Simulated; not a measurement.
Computed with an electronic-structure code, DFT PBE, scalar-relativistic, plane waves, PAW. Settings: cutoff 420 eV, Γ-centred meshes spaced at most about 0.3 Å⁻¹, and about 0.25 Å⁻¹ or finer for metals (2π included), Gaussian smearing. No spin polarisation.

These are static total energies at zero pressure.

Two forms of ZrTi₂C₃ were relaxed alike.

1.

Space group I4/mmm (No. 139). a = 3.176 Å, b = 3.176 Å, c = 13.373 Å, α = 90.00°, β = 90.00°, γ = 90.00°
| atom | site | symmetry | x | y | z |
| --- | --- | --- | --- | --- | --- |
| Zr | 2a | 4/mmm | 0.0000 | 0.0000 | 0.0000 |
| Ti | 4e | 4mm | 0.5000 | 0.5000 | 0.1705 |
| C | 4e | 4mm | 0.5000 | 0.5000 | 0.3279 |
| C | 2b | 4/mmm | 0.5000 | 0.5000 | 0.0000 |

2.

Space group P-3m1 (No. 164). a = 3.165 Å, b = 3.165 Å, c = 7.710 Å, α = 90.00°, β = 90.00°, γ = 120.00°
| atom | site | symmetry | x | y | z |
| --- | --- | --- | --- | --- | --- |
| Zr | 1a | -3m. | 0.0000 | 0.0000 | 0.0000 |
| Ti | 2d | 3m. | 0.6667 | 0.3333 | 0.3407 |
| C | 2d | 3m. | 0.3333 | 0.6667 | 0.1815 |
| C | 1b | -3m. | 0.0000 | 0.0000 | 0.5000 |

Question: Which arrangement of the elements on these sites is preferred, and by what margin?

Answer: Cell 2 is lower, by 22 meV/atom. The two share one framework of sites and differ in which element sits where. Cell 1 has Zr and Ti ordered on rock salt sites, space group I4/mmm (No. 139), 11.2 Å³/atom and no gap on its mesh; cell 2 has Zr and Ti ordered on rock salt sites, space group P-3m1 (No. 164), 11.1 Å³/atom and no gap. Counting C atoms around Ti and Zr (those within 1.25 times the shortest such distance or 1.15 times the sum of covalent radii, 1.27 where that leaves under three), cell 1 and cell 2 both have Zr 6, Ti 6. Both come from invented guesses. Shaken at random and relaxed again, cell 2 came back. Checks on cell 2: no imaginary mode at Γ (other wave vectors untested).

For metals, differences of a few meV/atom aren't resolved. Cells without such a test can be saddle points.
